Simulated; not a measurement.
Method: DFT PBE, scalar-relativistic, plane waves, PAW. Settings: cutoff 420 eV, Γ-centred meshes spaced at most about 0.3 Å⁻¹, and about 0.25 Å⁻¹ or finer for metals (2π included), Gaussian smearing. No spin polarisation.

Each guess is relaxed in cell and atoms at zero pressure, on a coarse mesh first where it starts far from rest and then on a converged one. The steps can't lower the symmetry of the start, but it can rise. Energies are static (0 K, no zero-point motion).

Two unrelaxed guesses for MgCd5Se6:

A.

```
CELL_PARAMETERS angstrom
4.16497 0.00000 0.00000
-2.08249 3.60697 0.00000
0.00000 0.00000 20.40412
ATOMIC_POSITIONS crystal
Mg 0.00000 0.00000 0.00000
Cd 0.33333 0.66667 0.83333
Cd 0.66667 0.33333 0.66667
Cd 0.00000 0.00000 0.50000
Cd 0.33333 0.66667 0.33333
Cd 0.66667 0.33333 0.16667
Se 0.66667 0.33333 0.91667
Se 0.00000 0.00000 0.75000
Se 0.33333 0.66667 0.58333
Se 0.66667 0.33333 0.41667
Se 0.00000 0.00000 0.25000
Se 0.33333 0.66667 0.08333
```

B.

```
CELL_PARAMETERS angstrom
4.16497 0.00000 0.00000
-2.08249 3.60697 0.00000
0.00000 0.00000 20.40412
ATOMIC_POSITIONS crystal
Mg 0.00000 0.00000 0.50000
Cd 0.33333 0.66667 0.16667
Cd 0.66667 0.33333 0.33333
Cd 0.33333 0.66667 0.66667
Cd 0.66667 0.33333 0.83333
Cd 0.00000 0.00000 0.00000
Se 0.33333 0.66667 0.41667
Se 0.66667 0.33333 0.58333
Se 0.00000 0.00000 0.75000
Se 0.33333 0.66667 0.91667
Se 0.66667 0.33333 0.08333
Se 0.00000 0.00000 0.25000
```

Question: Do they relax into the same structure? If not, which is lower?

Answer: Yes. Both fall into one structure. A: P-3m1 at 25.5 Å³/atom → P-3m1 at 23.2 Å³/atom; B: P-3m1 at 25.5 Å³/atom → P-3m1 at 23.2 Å³/atom. Conventional cell: a = 4.031 Å, c = 19.767 Å. Mg is surrounded by 6 Se at 2.79 Å; Cd on a site of symmetry 3m has 6 Se at 2.86–2.87 Å; Cd on a second site of symmetry 3m has 6 Se at 2.86 Å; Se on its first site has 3 Mg at 2.79 Å and 3 Cd at 2.87 Å; 3 more sites not described.

```cif
data_structure
_symmetry_space_group_name_H-M 'P-3m1'
_symmetry_Int_Tables_number 164
_cell_length_a 4.0307
_cell_length_b 4.0307
_cell_length_c 19.7672
_cell_angle_alpha 90.000
_cell_angle_beta 90.000
_cell_angle_gamma 120.000
_cell_volume 278.12
loop_
_atom_site_label
_atom_site_type_symbol
_atom_site_symmetry_multiplicity
_atom_site_Wyckoff_symbol
_atom_site_fract_x
_atom_site_fract_y
_atom_site_fract_z
_atom_site_occupancy
Mg1 Mg 1 a 0.00000 0.00000 0.00000 1
Cd1 Cd 2 d 0.33333 0.66667 0.83705 1
Cd2 Cd 2 d 0.66667 0.33333 0.66858 1
Cd3 Cd 1 b 0.00000 0.00000 0.50000 1
Se1 Se 2 d 0.66667 0.33333 0.92204 1
Se2 Se 2 c 0.00000 0.00000 0.75297 1
Se3 Se 2 d 0.33333 0.66667 0.58431 1
```

Ends held by symmetry can be saddle points.
